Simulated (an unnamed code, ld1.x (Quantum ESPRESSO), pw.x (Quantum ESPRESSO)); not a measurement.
## From atom to crystal: RRKJ potential for V (Z = 23)

vanadium (V), norm-conserving RRKJ (Kleinman–Bylander form), made with ld1.x (Quantum ESPRESSO) 7.5 (PBE, scalar-relativistic). Core [Ar], reference 3d3 4s2 4p0. Waves: 4p (bound, empty): rc 3.85 bohr; 3d (bound): rc 1.75 bohr; 4s (bound): rc 2.45 bohr. Local part: the s channel. Core correction: none.

Crystal test: fcc V in pw.x 7.5, no spin, 15³ k-points, Fermi–Dirac smearing 0.01 Ry, cutoffs 75/300 Ry. The reference is all-electron LAPW (unnamed code) with the same functional, mesh and smearing; V0 and B0 come from Birch–Murnaghan fits to the pressures at five volumes. Errors are pseudo minus all-electron; Δ is the rms difference of the E(V) curves that follow from these fits, minima aligned, over ±6 % about the mean V0. Mesh and smearing are coarse, so the numbers serve the comparison and aren't converged zero-temperature values; the lattice is a test structure that the element need not adopt.

```
V (Å³/atom)  P all-electron (GPa)  P pseudo (GPa)
     13.271                  9.40           25.42
     13.620                  4.23           19.04
     13.969                 -0.35           13.40
     14.318                 -4.40            8.39
     14.667                 -7.98            3.94
```

All-electron: a0 = 3.820 Å (V0 = 13.94 Å³/atom), B0 = 173.4 GPa.

Pseudopotential: mean pressure error (GPa): +13.86. The pressure does not cross zero within the volumes sampled, so no fit is given. The largest radius (3.85 bohr) exceeds half the bond length (2.55 bohr), so the spheres overlap, which is one possible source of error among others. This is a poor potential for the solid. Atomic configuration tests: 1 of 7 tests not solved or not reliable.

**Question.** At the middle volume, how do free energy and pressure move when the wave cutoff is lowered (ecutrho kept at four times it)?

**Answer.**

```json
{"cutoff (Ry)": "34", "shift of F (meV/atom)": "+5983.0", "shift of P (GPa)": "-259.98"}
{"cutoff (Ry)": "45", "shift of F (meV/atom)": "+543.8", "shift of P (GPa)": "-47.97"}
{"cutoff (Ry)": "60", "shift of F (meV/atom)": "+6.6", "shift of P (GPa)": "+0.11"}
```

The run at the middle volume (120 k-points, 8 iterations) took about 23 s on one core of a shared host (Neoverse-N1, 64 threads, 498 GiB, load 21).
